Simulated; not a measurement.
# InAg2I single point

The input, for the program (plane waves, PAW):

```yaml
crystal:
  lattice:
    - [-0.202052, 3.66219, 3.657162]
    - [3.816485, -0.198572, 3.653682]
    - [3.694428, 3.536653, -0.076515]
  atoms:
    - { symbol: I, position: [0.550247, 0.473977, 0.380588] }
    - { symbol: Ag, position: [0.217652, 0.223234, 0.310586] }
    - { symbol: Ag, position: [0.80497, 0.687218, 0.744607] }
    - { symbol: In, position: [0.013949, 0.968465, 0.007691] }
kpoints:
  mp_grid: { grid: [4, 4, 4], shift: [0.0, 0.5, 0.5] }
magnetization:
  spin_polarized: false
scf:
  occupations: { method: gaussian, width: 0.18 }
  lower_state_search: "off"
  max_iter: 200
hamiltonian:
  pseudopotentials: { kind: paw }
  xc: r2scan
basis:
  ecutwfc: 500
  fft_grid_basis: typed
output:
  forces: true
  stress: true
  eigenvalues: true
  bader: true
  populations: true
  elf: true
  write_potential: true
  volumetric_format: npy
  dos:
    e_range: [-12, 8]
    de: 0.05
    projected: { site_lists: { Ag: [Ag], I: [I], In: [In] } }
checkpoint:
  read: saved_state
```

The saved state is an earlier solution for the same cell, perhaps on another mesh. 

Parts of the output:

```
Pseudopotentials: kind: paw
Pseudopotential: I, paw, valence charge 17, recommended cutoff 500 eV (meta_gga), I.paw
Pseudopotential: Ag, paw, valence charge 19, recommended cutoff 500 eV (meta_gga), Ag.paw
Pseudopotential: In, paw, valence charge 13, recommended cutoff 500 eV (meta_gga), In.paw
Functional definition: r2SCAN
  exchange = r2scan_x(k0 = k0, k1 = k1, a1 = a1)
  correlation = r2scan_c
Crystal: 4 atoms, lattice volume = 105.156 Å³
Basis set: ecut = 500 eV, 2691 PW (Γ), exchange–correlation on 160×160×160 points (64 copies of the dense FFT grid, shifted against one another)
Bands: 41, of which v1, the nominal top of the filled ones, is band 34 counted from 1 (33 counted from 0)
Symmetry: 1 space group operations
Space group: P1 (ITA 1), of the structure as read, at distance tolerance 4.7e-5 Å
k-points: 32 of 64 (time reversal used)
Initial density: read from a saved state, or passed on in memory by an earlier SCF of this step, an earlier step, the calling program or the single point that the run made first
Functional: x = r2scan, c = r2scan; τ floored in thin density (d = 2e-4 eV/Å³)
SCF iter   1: F=-28346.3030 eV  Δρ=6.90e-4  dr2=5.41e-4  dr2_τ=3.01e-4
SCF iter   2: F=-28346.3033 eV  Δρ=3.79e-4  dr2=2.00e-4  dr2_τ=1.12e-5
SCF iter   3: F=-28346.3033 eV  Δρ=1.47e-4  dr2=3.96e-5  dr2_τ=1.23e-6
SCF iter   4: F=-28346.3033 eV  Δρ=4.73e-5  dr2=3.06e-6  dr2_τ=1.82e-7
SCF iter   5: F=-28346.3033 eV  Δρ=1.60e-5  dr2=2.82e-7  dr2_τ=1.40e-8
SCF iter   6: F=-28346.3033 eV  Δρ=4.85e-6  dr2=2.92e-8  dr2_τ=2.65e-9
Free energy (F): -28346.3033 eV
Harris-Foulkes:  -28346.3033 eV  (|F-HF|=6.48e-9)
Internal energy: -28346.2778 eV  (E = F + TS)
E sigma→0 (E₀):  -28346.2906 eV
Entropy (-TS):   -0.0255 eV (-6.371 meV/atom)
Fermi energy:    11.3472 eV
--- Per-component energies (eV) ---
  E_band       = -1107.5151
  E_kinetic    = 1486.0585
  E_local      = -8633.1335  (includes V_loc(G=0)·N_el)
  E_nonlocal   = 439.6344
  E_hartree    = 3952.8782
  E_xc         = -677.6288
  E_vxc        = -770.5730  (∫ρ·V_xc dr)
  E_paw        = -16864.2532  (= ΣΔE_a)
  E_vpaw       = -1588.8414  (= ΣTr[D̂ρ^β])
  E_aug_tail   = 0.0000  (compensation charges beyond the density's cutoff)
  E_vtau       = 53.5896  (kinetic-family band-sum trace: ∫τ·v_τ [+ j·A + Jᵃ·Aᵃ] dr)
  E_ewald      = -8049.8535
  E_core_change = 0.0200  (= ΣΔE_core)
  E_smearing   = -0.0255  (= −TS)
--- Forces (eV/Å), atoms counted from 1 ---
  atom   1  I      0.5962     0.3581    -0.1134
  atom   2  Ag    -0.1734    -0.0854    -0.4211
  atom   3  Ag    -0.5334    -0.3685     0.6104
  atom   4  In     0.1107     0.0958    -0.0758
--- Stress (GPa, compression-positive) ---
        1.2348      -0.9167      -0.3670
       -0.9167       0.9418       0.7759
       -0.3670       0.7759       1.3561
  P = ⅓ Tr σ = 1.1776 GPa (11.776 kbar)
--- Bader charges: 4 sites ---
  site symbol  charge [e]  shift [e]
     0      I     -0.3250     0.0008
     1     Ag      0.0350     0.0002
     2     Ag     -0.0205     0.0006
     3     In      0.3105     0.0000
```

Total energies depend on the potentials used, so only differences within one code and one set of settings carry meaning.

Origin: a cell with some sites substituted, so it need not be a known compound. Caveats: the k mesh is coarse if the cell is a metal; wide smearing.

Run time: the run behind this (4 atoms in its input) needed 62 s on 2 threads (processor not recorded). The program was a development build.
